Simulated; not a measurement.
The guess for Te3O was proposed by analogy with related compounds (Amm2, No. 38). Its size is a guess.

Space group Amm2 (No. 38). a = 7.670 Å, b = 5.000 Å, c = 5.600 Å, α = 90.00°, β = 90.00°, γ = 90.00°
```csv
atom,site,symmetry,x,y,z
Te,4c,.m.,0.2260,0.0000,0.0000
Te,2b,mm2,0.5000,0.5000,0.1840
O,2a,mm2,0.0000,0.5000,0.3210
```

These are results of an electronic-structure code, DFT PBE, scalar-relativistic, plane waves, PAW, not measurements. Cutoff 420 eV, Gaussian smearing, Γ-centred meshes. Cell and atoms relax first on a coarse mesh, the cell is then made exact in the group found at 0.06 to 0.08 Å, and last on a converged mesh; the steps can't lower the symmetry of their start. No spin polarisation.

A guess keeps its type if space group and coordination stay and the shape of the cell changes little (axis ratios within about 15 %, angles within 6°); the volume may change.

Task: Does it keep its structure type, or change into something else?

Result: It doesn't keep its type. The symmetry stays Amm2 (No. 38). The volume per atom grows by 9.0 %, from 26.8 to 29.3 Å³. The shortest distance goes from 2.00 Å (Te–O) to 2.06 Å (Te–O). Counting neighbours within 15 % of an atom's shortest distance, the start has O 2, Te 1/2 and the end O 2, Te 1/6. In detail, at the end Te on a site of symmetry m has 1 O at 2.06 Å, 1 Te at 2.94 Å and 3 Te at 3.37–3.53 Å; Te on a site of symmetry mm2 is surrounded by 2 Te at 2.94 Å and 4 Te at 3.37 Å; O has 2 Te at 2.06 Å.

```cif
data_structure
_symmetry_space_group_name_H-M 'Amm2'
_symmetry_Int_Tables_number 38
_cell_length_a 7.7904
_cell_length_b 4.3151
_cell_length_c 6.9635
_cell_angle_alpha 90.000
_cell_angle_beta 90.000
_cell_angle_gamma 90.000
_cell_volume 234.09
loop_
_atom_site_label
_atom_site_type_symbol
_atom_site_symmetry_multiplicity
_atom_site_Wyckoff_symbol
_atom_site_fract_x
_atom_site_fract_y
_atom_site_fract_z
_atom_site_occupancy
Te1 Te 4 c 0.22639 0.50000 0.48683 1
Te2 Te 2 b 0.50000 0.50000 0.19645 1
O1 O 2 a 0.00000 0.50000 0.33488 1
```

The last run used a 6×10×10 mesh (in the run's order of axes) for its 4-atom cell and Gaussian smearing of 0.10 eV. These runs have no spin–orbit coupling, which can matter for Te. Symmetry constrained the relaxation, so the result can be a saddle point. Another cell of the same search, in P1, lies 153 meV/atom lower, so this cell isn't the stable form at this level.

In counts of neighbours, a slash parts the counts of unlike sites.

Time and hardware: 3 of the runs behind this (PBE cell relaxation; inputs of 4 atoms) took 2.8 to 10 min of wall time each, on 1 to 4 threads of Intel Xeon at 2.5 GHz (Skylake/Cascade Lake). Launch command of the longest: `dft run input.yaml --threads 1 --pin off --max-ram 2560MiB --backend cpu --events-out ev --progress --plain --runs-dir out`. The hosts were shared, and the program was a development build.
